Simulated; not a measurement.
Two free-standing sheets computed with an electronic-structure code: WS2 (2H monolayer, relaxed with r2SCAN, a = 3.180 Å); WSe2 (2H monolayer, relaxed with r2SCAN, a = 3.314 Å). Levels count from the vacuum; they are Kohn-Sham or hybrid levels of free sheets, without interface dipoles, strain from stacking or quasiparticle shifts. Non-magnetic throughout; all numbers are computed.

```json
{"level": "PBE", "WS2 valence top (eV)": "-5.73", "WS2 conduction bottom (eV)": "-3.93", "WSe2 valence top (eV)": "-5.12", "WSe2 conduction bottom (eV)": "-3.59"}
{"level": "r2SCAN", "WS2 valence top (eV)": "-5.92", "WS2 conduction bottom (eV)": "-4.01", "WSe2 valence top (eV)": "-5.33", "WSe2 conduction bottom (eV)": "-3.68"}
{"level": "HSE06", "WS2 valence top (eV)": "-6.14", "WS2 conduction bottom (eV)": "-3.85", "WSe2 valence top (eV)": "-5.50", "WSe2 conduction bottom (eV)": "-3.51"}
{"level": "HSE06+SOC", "WS2 valence top (eV)": "-5.87", "WS2 conduction bottom (eV)": "-3.86", "WSe2 valence top (eV)": "-5.18", "WSe2 conduction bottom (eV)": "-3.53"}
{"level": "PBE0", "WS2 valence top (eV)": "-6.48", "WS2 conduction bottom (eV)": "-3.53", "WSe2 valence top (eV)": "-5.83", "WSe2 conduction bottom (eV)": "-3.19"}
```

(1) Work out the band offsets of the pair with HSE06+SOC.

(2) Which type of alignment is that, and where do carriers collect?

(3) What is the lattice mismatch?

(4) Do the edges of WSe2 straddle the water redox levels at pH 0, −4.44 and −5.67 eV?

## Answers

(1) Valence offset: -5.18 − (-5.87) = 0.69 eV, with WSe2 on top. Conduction offset: |-3.86 − (-3.53)| = 0.33 eV, with WS2 lower.

(2) Type II: holes collect in WSe2 and electrons in WS2, across an interlayer gap of -3.86 − (-5.18) = 1.32 eV. All levels in the table give this type.

(3) (3.314 − 3.180)/3.180 = +4.2 %, so a stack forms a moiré pattern or strains both layers.

(4) The conduction bottom, -3.53 eV, lies 0.91 eV above H⁺/H₂, and the valence top, -5.18 eV, 0.49 eV above O₂/H₂O: no.

Only the levels marked +SOC include spin-orbit coupling.

The meshes of the hybrids are coarse, so their gaps aren't converged to the digits shown.

Timing: 14 timed runs behind this (inputs of 3 atoms) needed 8.2 s to 6.7 min of wall time each (median 43 s), on 2 to 4 threads of AMD EPYC 7R13 (Zen 3) or Arm Neoverse N1, plus one NVIDIA H100 GPU for 5 of the runs. For example: PBE band structure (2 runs), 8.2 to 10 s each on 2 to 4 threads; PBE0 single point (2 runs), 47 s to 1.8 min each on 2 to 4 threads, plus one NVIDIA H100 GPU for one of the runs. Launch command of the longest: `dft run input.yaml --threads 4 --pin off --max-ram 7372MiB --backend cpu --events-out ev --progress --plain --runs-dir out`. Each time covers all that its run computed. The hosts were shared, so the times are rough. The program was a development build.
